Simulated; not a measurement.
Two structures of SnSe₂ were relaxed with r2SCAN, without spin polarisation or spin-orbit coupling; one or both may be hypothetical. The rutile (P4_2/mnm) cell is metallic, which makes its energy uncertain on these meshes, by up to tens of meV an atom. The fluorite (Fm-3m) cell is metallic, which makes its energy uncertain on these meshes, by up to tens of meV an atom.

- rutile (P4_2/mnm): space group P4_2/mnm (No. 136), tetragonal; a = 6.502 Å, c = 3.954 Å in the conventional setting, 27.87 Å³ an atom. Sn has 6 Se at 2.66–2.83 Å; Se has 3 Sn at 2.66–2.83 Å.
- fluorite (Fm-3m): it is cubic, Fm-3m (No. 225); conventional cell a = 6.814 Å, 26.36 Å³ an atom. Sn is surrounded by 8 Se at 2.95 Å; Se is surrounded by 4 Sn at 2.95 Å.

The second lies 360 meV an atom above the first.

Q: Which of the two does pressure favour?

A: The denser one, fluorite (Fm-3m): its volume is smaller by 27.87 − 26.36 = 1.51 Å³ an atom (5.4 %), so its enthalpy H = E + PV rises more slowly.

Q: Estimate the pressure at which their enthalpies meet, taking both as rigid.

A: P ≈ ΔE/ΔV = 360 meV/1.51 Å³ = 238.4 meV/Å³, and 1 meV/Å³ is 0.16022 GPa: P ≈ 38.2 GPa. It is an estimate: the open phase usually compresses more, which shrinks ΔV and raises the pressure, and barriers, vibrations and other phases are left out.

Q: What does the energy difference amount to in temperature?

A: ΔE/k_B = 360/0.08617 = 4178 K, or 13.9 times k_B T at 300 K (a scale, not a transition temperature); as a molar quantity, 34.7 kJ per mole of atoms.

Time and hardware: 8 timed runs behind this (inputs of 3 to 6 atoms) took 3.1 to 62 s of wall time each (median 15 s), on 2 threads of Intel Xeon Platinum 8488C (Sapphire Rapids), where recorded. For example: r2SCAN single point (2 runs), 5.5 to 15 s each; r2SCAN relaxation (2 runs), 14 to 62 s each. Each time covers all that its run computed. Some hosts were shared, and the program was a development build.
